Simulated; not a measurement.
## Formation energy of ThPd2Ge2 (ThCr2Si2-type structure)

Computed with an electronic-structure code (plane waves, PAW, 420 eV cutoff): PBE, scalar-relativistic, no spin polarisation, 10×10×10 k-mesh, Gaussian smearing of 0.05 eV. The datasets are the program's generated set soft_2.

The start was a prototype's sites filled with these elements; the Crystallography Open Database holds the compound in this structure.

Symmetry: I4/mmm, No. 139, tetragonal system. The conventional cell has a = 4.336 Å, b = 4.336 Å, c = 10.229 Å, α = 90.00°, β = 90.00°, γ = 90.00°. Around Th (site symmetry 4/mmm) lie 8 Ge at 3.31 Å and 8 Pd at 3.35 Å. Pd (site symmetry -4m2) has 4 Ge at 2.54 Å as nearest neighbours. Around Ge (site symmetry 4mm) lie 1 Ge at 2.47 Å and 4 Pd at 2.54 Å. (Shells end 15 % past the nearest neighbour.)

The elements were computed in their standard states with the same datasets, cutoff and functional (metals past bismuth relaxed, though not below 94.5 % of their measured volumes, the rest of the way estimated from pressure and bulk modulus). Total energies depend on the potentials used, so only differences within one code and one set of settings carry meaning.

Energy of the relaxed cell (5 atoms, smearing extrapolated to zero): -35773.371 eV. Elements, in eV/atom: Th -13233.677, Pd -6972.851, Ge -4294.984.

Problem. What is the formation energy?

Solution. [-35773.371 − (1 × -13233.677 + 2 × -6972.851 + 2 × -4294.984)] / 5 = -0.80 eV/atom, or -78 kJ per mole of atoms.

The value is for 0 K, without zero-point energy. A negative value shows stability against the elements alone, not against other compounds or structures.

Spin–orbit coupling, which matters for such heavy elements, is left out.

Wall-clock times with 5 atoms in the input, where recorded: PBE fixed-volume relaxation (7 runs), 26 to 28 s each; PBE single point, 44 s. They ran on 4 threads of Arm Neoverse V1. Launch command: `dft run input.yaml --threads 4 --pin off --max-ram 8192MiB --backend cpu --events-out ev --progress --plain --runs-dir out`. Each time covers all that its run computed. The hosts were shared, so the times are rough. The program was a development build.
